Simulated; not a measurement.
## ReO3-type FeCl3

Computed with an electronic-structure code (plane waves, PAW, 420 eV cutoff): PBE+U (U_eff = 4 eV on Fe 3d), scalar-relativistic, collinear spin, 6×6×3 k-mesh, Gaussian smearing of 0.05 eV. The datasets are the program's generated set soft_2.

Space group Pm-3m (No. 221). a = 4.792 Å, b = 4.792 Å, c = 4.792 Å, α = 90.00°, β = 90.00°, γ = 90.00°
| atom | site | symmetry | x | y | z |
| --- | --- | --- | --- | --- | --- |
| Fe | 1a | m-3m | 0.0000 | 0.0000 | 0.0000 |
| Cl | 3d | 4/mm.m | 0.5000 | 0.0000 | 0.0000 |

The start was a prototype's sites filled with these elements. The Crystallography Open Database lists the compound in space group R-3, so this is a trial structure. The ideal cubic cell shuts out tilts of the octahedra, which such structures often take.

The run used a cell of 8 atoms, which holds the magnetic order; mesh and cell moment refer to it.

```yaml
Volume: 27.50 Å³/atom
Magnetic_state: antiferromagnetic
Site_spin_moments: Fe 3.86, -3.86 μB
Spin_moment_of_the_cell: 0.00 μB
Bader_charges: Fe 1.57; Cl -0.52 e
Bulk_modulus_Birch–Murnaghan: 44 GPa
Pressure_derivative_B0′: 4.6
Elastically_stable: yes
```

(1) What does PBE+U give for the Poisson's ratio?

(2) What does PBE+U give for the band gap?

Answers:

(1) 0.27.

(2) 0.53 eV.

Bader charges against formal ones: Fe +1.57 (+3), Cl −0.52 (−1). The cations give up 52 % of the formal charge; Bader charges stay under formal ones because the anions' density reaches into the cations' basins, the more so the higher the formal charge and the softer the anion.

Within 0.6 eV of the edges the projected states are 99 % Cl 3p at the top of the valence band and 69 % Fe 3d at the bottom of the conduction band. Crossing the gap moves an electron from the anion to the metal: a charge-transfer gap.

With a Hubbard U or exact exchange the result depends on the state in which the open shell ends, and a lower one can't be excluded. The program warned that the potential is rough where the density is thin (voids or gaps), so long spacings are poorly fixed. Site moments are of spin, integrated over atomic spheres.

Run times: 9 of the runs behind this (inputs of 8 atoms) needed 13 s to 2.2 min of wall time each (median 21 s), on 2 threads of Arm Neoverse V1. Of these: PBE+U relaxation (7 runs), 13 to 23 s each; PBE+U elastic-constant run, 83 s. Launch command: `dft run input.yaml --threads 2 --pin off --max-ram 2662MiB --backend cpu --events-out ev --progress --plain --runs-dir out`. Each time covers all that its run computed. The hosts were shared, so the times are rough. The program was a development build.
